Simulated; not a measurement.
Theory: DFT PBE, scalar-relativistic, plane waves, PAW. All cells share a 420 eV cutoff and Γ-centred k meshes spaced at most about 0.3 Å⁻¹ (about 0.25 or finer for metals, 2π included). No spin polarisation.

These are static total energies at zero pressure.

Compare these two cells of GaS5, each relaxed at this level.

A. Space group P-3m1 (No. 164), trigonal, a = 7.860 Å, c = 5.388 Å. Ga has 3 S at 2.29 Å; around S on a site of symmetry 2/m lie 2 Ga at 2.29 Å; S on a site of symmetry m has 2 S at 2.10 Å and 1 S at 2.88 Å; around S on a site of symmetry -3m lie 6 S at 2.88 Å.

B. Space group I4/mmm (No. 139), tetragonal, a = 7.161 Å, c = 4.777 Å. Around Ga lie 6 S at 2.39–2.48 Å; around S on a site of symmetry m2m lie 2 S at 2.39 Å, 1 Ga at 2.48 Å and 1 S at 2.59 Å; S on a site of symmetry 4/mmm has 2 Ga at 2.39 Å and 4 S at 2.59 Å.

Task: Which is lower in energy, and by how much?

Result: B is lower, by 7 meV/atom. A has space group P-3m1 (No. 164), 24.0 Å³/atom and no gap on its mesh; B has space group I4/mmm (No. 139), 20.4 Å³/atom and no gap. Counting S atoms around Ga (those within 1.25 times the shortest such distance or 1.15 times the sum of covalent radii, 1.27 where that leaves under three), A has Ga 3 and B has Ga 6. A holds S–S units of three or more atoms (shortest 2.10 Å); B holds S–S chains (shortest 2.39 Å). Even the lower one lies +0.28 eV/atom against the reference forms of the elements (uncorrected), so neither is stable at this level. Both come from invented guesses. The lowest form computed isn't among them: it has space group I-4 (No. 82), 19.9 Å³/atom and lies 70 meV/atom below the best shown.

The k mesh leaves some 4 meV/atom of noise in the energy of each metallic cell. Weakly bound directions are ill-defined at this level, which has no dispersion term (P-3m1), and this can change margins and order among such cells. In I4/mmm an odd number of electrons in the primitive cell allows no gap without spin; a larger cell or a magnetic state could open one. Cells relaxed within their symmetry can be saddle points. Some types were kept out of the candidates beforehand, so the set may lack a known form.
